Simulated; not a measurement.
BeCo, all-electron reference calculation

This is BeCo placed on the sites of stacked honeycomb layers (h-BN type, AA) (a generated, not necessarily known, phase), then sheared and rattled.

PBE on full-potential LAPW: scalar-relativistic, point nuclei. Coarse mesh: 3×3×2 (shift 0.0, 0.0, 0.5 mesh steps), σ = 0.15 eV (Fermi–Dirac). For a metal, stress, forces and moments on so few k-points can be far from the converged ones. The run is spin-unpolarised. So it leaves out the moments that atoms of Co often carry. Labels count atoms in the order given.

Extended XYZ with forces in eV/Å (energy in eV, pressure in GPa):

```xyz
2
Lattice="3.5683 0.0364 -0.0539 -1.7526 2.9684 0.0839 -0.0734 0.0895 4.8078" Properties=species:S:1:pos:R:3:forces:R:3 pbc="T T T" free_energy=-38315.5566 pressure=-1.10
Co    0.3508    2.5926    2.3973    0.1124    0.1608    0.1584
Be    0.4042    4.6459    2.3906   -0.1124   -0.1608   -0.1584
```

Stress xx yy zz yz xz xy in GPa, positive in compression: 0.84 -2.74 -1.42 -0.02 0.00 0.75.

**Question.** Repeat with PBE (spin-polarised). Collinear spin, started from moments of 3, 0 μB in the order of the atoms; one start, so the state needn't be the lowest.

**Answer.** Against PBE without spin, the pressure increases by 1.44 GPa to 0.34 GPa, and the forces move by 0.031 eV/Å (r.m.s. over the atoms). The free energy falls by 111.7 meV an atom. The total moment is 1.06 μB. The absolute moment is 1.57 μB.

```json
{"atom": "Co1", "Fx (eV/Å)": "0.128", "Fy (eV/Å)": "0.174", "Fz (eV/Å)": "0.135"}
{"atom": "Be2", "Fx (eV/Å)": "-0.128", "Fy (eV/Å)": "-0.174", "Fz (eV/Å)": "-0.135"}
```
